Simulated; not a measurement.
All numbers below come from an electronic-structure code, DFT PBE, scalar-relativistic, plane waves, PAW. Settings: cutoff 420 eV, Γ-centred meshes spaced at most about 0.3 Å⁻¹, and about 0.25 Å⁻¹ or finer for metals (2π included), Gaussian smearing. Spin is collinear in cells that carry moments; the others ran without spin or lost their moments.

These are static total energies at zero pressure.

Two relaxed structures of Cs3Rb2AgN2:

A. (parallel moments up to 0.3 μB)

```
CELL_PARAMETERS angstrom
5.75284 0.00000 0.00000
-2.87642 4.98210 0.00000
0.00000 0.00000 10.54432
ATOMIC_POSITIONS crystal
Cs 0.33333 0.66667 0.13984
Cs 0.66667 0.33333 0.86016
Cs 0.00000 0.00000 0.50000
Rb 0.33333 0.66667 0.73872
Rb 0.66667 0.33333 0.26128
Ag 0.00000 0.00000 0.00000
N 0.00000 0.00000 0.80576
N 0.00000 0.00000 0.19424
```

B. (no moments)

```
CELL_PARAMETERS angstrom
8.52106 0.00000 0.00000
0.00000 8.52106 0.00000
0.00000 0.00000 8.86792
ATOMIC_POSITIONS crystal
Cs 0.00000 0.00000 0.00000
Cs 0.00000 0.50000 0.00000
Cs 0.50000 0.00000 0.00000
Rb 0.00000 0.50000 0.50000
Rb 0.50000 0.00000 0.50000
Ag 0.00000 0.00000 0.50000
N 0.50000 0.50000 0.43730
N 0.50000 0.50000 0.56270
```

Problem. Which form is favoured at zero pressure, and by what margin per atom?

Solution. B is lower, by 257 meV/atom. A has space group P-3m1 (No. 164), 37.8 Å³/atom and no gap on its mesh; B has space group P4/mmm (No. 123), 80.5 Å³/atom and no gap. Counting Ag, Cs or Rb atoms around N (for each partner element, those within 1.25 times its shortest distance or 1.15 times the sum of covalent radii, where it is the nearest in units of that sum or under 1.3; the shortest distance is added where it is long for a bond), A has N 8 and B has N 4 from 4.3 Å. B holds N–N pairs as short as in free N₂ molecules (shortest 1.11 Å); in A the shortest N–N distance is 4.10 Å. Their magnetic states differ too. The lower one is the more open, so pressure narrows the difference. Even the lower one lies +0.22 eV/atom against the reference forms of the elements (uncorrected), so neither is stable at this level. In A, Cs on a site of symmetry 3m is surrounded by 3 N at 3.37 Å, 3 Rb at 3.56 Å, 3 Ag at 3.63 Å, 1 Rb at 4.23 Å, 3 Cs at 4.44 Å, 3 N at 4.84 Å and 3 Cs at 5.05 Å; Rb is surrounded by 3 N at 3.40 Å, 3 Cs at 3.56 Å, 4 Cs at 4.17–4.23 Å and 3 Ag at 4.32 Å; Ag has 2 N at 2.05 Å, 6 Cs at 3.63 Å and 6 Rb at 4.32 Å; N has 1 Ag at 2.05 Å, 4 Cs at 3.22–3.37 Å and 3 Rb at 3.40 Å; 1 more site not described. In B, Cs on a site of symmetry 4/mmm is surrounded by 4 Cs at 4.26 Å and 2 Ag at 4.43 Å; Rb has 2 Ag at 4.26 Å, 4 N at 4.30 Å and 2 Cs at 4.43 Å; around Ag lie 4 Rb at 4.26 Å and 2 Cs at 4.43 Å; N is surrounded by 1 N at 1.11 Å and 4 Rb at 4.30 Å; 1 more site not described. Both come from invented guesses.

Another magnetic order may lie lower. Cells relaxed within their symmetry can be saddle points.
